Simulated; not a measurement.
A trial cell of In₅GaN₆, before relaxation:

```cif
data_structure
_symmetry_space_group_name_H-M 'P 1'
_symmetry_Int_Tables_number 1
_cell_length_a 3.6588
_cell_length_b 3.6588
_cell_length_c 15.5228
_cell_angle_alpha 90.000
_cell_angle_beta 90.000
_cell_angle_gamma 90.000
_cell_volume 207.80
loop_
_atom_site_label
_atom_site_type_symbol
_atom_site_fract_x
_atom_site_fract_y
_atom_site_fract_z
_atom_site_occupancy
In1 In 0.00000 0.00000 0.83333 1
In2 In 0.00000 0.00000 0.16667 1
In3 In 0.50000 0.50000 0.33333 1
In4 In 0.00000 0.00000 0.50000 1
In5 In 0.50000 0.50000 0.66667 1
Ga1 Ga 0.50000 0.50000 0.00000 1
N1 N 0.00000 0.00000 0.66667 1
N2 N 0.50000 0.50000 0.83333 1
N3 N 0.00000 0.00000 0.00000 1
N4 N 0.50000 0.50000 0.16667 1
N5 N 0.00000 0.00000 0.33333 1
N6 N 0.50000 0.50000 0.50000 1
```

The calculation used DFT PBE, scalar-relativistic, plane waves, PAW. Cutoff 420 eV, Gaussian smearing, Γ-centred meshes. Cell and atoms relax first on a coarse mesh and then on a finer one. In between, the cell is made exact in the group found at 0.06 Å. In metals the finer mesh still leaves noise of several meV/atom or more. The steps can't lower the symmetry of their start. No spin polarisation in the relaxation; trial moments died out in a coarse test.

A guess keeps its type if space group and coordination stay and the shape of the cell changes little (axis ratios within about 15 %, angles within 6°); the volume may change.

Question: Does this structure survive the relaxation?

Answer: It keeps its type. The symmetry stays P4/mmm (No. 123). The volume per atom shrinks by 27.4 %, from 17.3 to 12.6 Å³. The shortest distance goes from 2.59 Å (Ga–N and In–N) to 2.15 Å (Ga–N). The ratio c/a of the conventional cell changes by a factor of 0.99. Counting neighbours within 15 % of an atom's shortest distance, the start has Ga 6, In 6, N 6 and the end Ga 6, In 6, N 6.

Formation energies are uncorrected and refer to the elements' standard structures at the same level (N₂ as a molecule).

Question: At what energy does it end?

Answer: +0.32 eV/atom. The separate elements lie lower, so it is unstable against them.

The last run used a 12×12×4 mesh (in the run's order of axes) for its 12-atom cell and Gaussian smearing of 0.10 eV. Symmetry constrained the relaxation, so the result can be a saddle point. Another cell of In5GaN6 relaxed alike, in P-4m2, lies 264 meV/atom lower, so this cell isn't the stable form at this level.

Wall-clock times with 12 atoms in the input, where recorded: PBE single point (3 runs), 15 to 82 s each; PBE cell relaxation (4 runs), 71 s to 9.2 min each. They ran on one thread of Intel Xeon at 2.5 GHz (Skylake/Cascade Lake). Launch command: `dft run input.yaml --threads 1 --pin off --max-ram 2560MiB --backend cpu --events-out ev --progress --plain --runs-dir out`. The times give a sense of scale, and aren't a controlled comparison. The hosts were shared with other jobs. The program was a development build.
